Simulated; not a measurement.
# TeO2 — O-17 NMR of the central transition

Cell: an entry of the Crystallography Open Database (COD), ions relaxed with PBE at fixed cell.

Space group P4_12_12 (No. 92); a = 4.7960, c = 7.6260 Å.

```
site  Wyckoff  site symmetry       x       y       z
  Te       4a            ..2  0.0197  0.0197  0.0000
   O       8b              1  0.1363  0.2538  0.1905
```

One atom of each set is listed.

Method: Kohn–Sham DFT, PBE, plane waves and PAW, with spin–orbit coupling, 420 eV cutoff, Γ-centred 5×5×3 k-points, Fermi–Dirac smearing 0.02 eV.

O-17 has I = 5/2 and Q = -25.58 mb (Pyykkö 2018); at 16.4 T its Larmor frequency is ν₀ = 94.7 MHz. Only the quadrupole interaction is simulated: positions count from each site's isotropic chemical shift, and J coupling is left out, as are shift anisotropy and dipolar coupling, which fast spinning averages.

Problem. Simulate the second-order pattern (fast magic-angle spinning, Gaussian broadening 0.5 kHz) of site O (2 Te at 1.92–2.13 Å, angle 137°).

Solution. The calculation gives C_Q = -7.63 MHz and η = 0.49, so ν_Q = 1.14 MHz and the centre of gravity lies at -42.1 ppm (-3.99 kHz).

(offset (kHz), height): (-10.10, 0), (-9.84, 1), (-9.57, 5), (-9.31, 8), (-9.04, 9), (-8.77, 9), (-8.51, 10), (-8.24, 10), (-7.98, 11), (-7.71, 15), (-7.44, 25), (-7.18, 31), (-6.91, 34), (-6.65, 36), (-6.38, 39), (-6.12, 43), (-5.85, 49), (-5.58, 65), (-5.32, 94), (-5.05, 100), (-4.79, 86), (-4.52, 77), (-4.26, 74), (-3.99, 73), (-3.72, 75), (-3.46, 81), (-3.19, 92), (-2.93, 99), (-2.66, 88), (-2.40, 74), (-2.13, 65), (-1.86, 60), (-1.60, 55), (-1.33, 52), (-1.07, 49), (-0.80, 46), (-0.54, 36), (-0.27, 17), (0.00, 3), (0.26, 0)

At O V_zz points along the shorter of its two bonds, to Te (within 11°).

The run behind this (12 atoms in its input) took 2.2 min of wall time on one thread of Arm Neoverse V2. Launch command: `dft run input.yaml --threads 1 --pin off --max-ram 2560MiB --backend cpu --events-out ev --progress --plain --runs-dir out`. The host was shared, and the program was a development build.
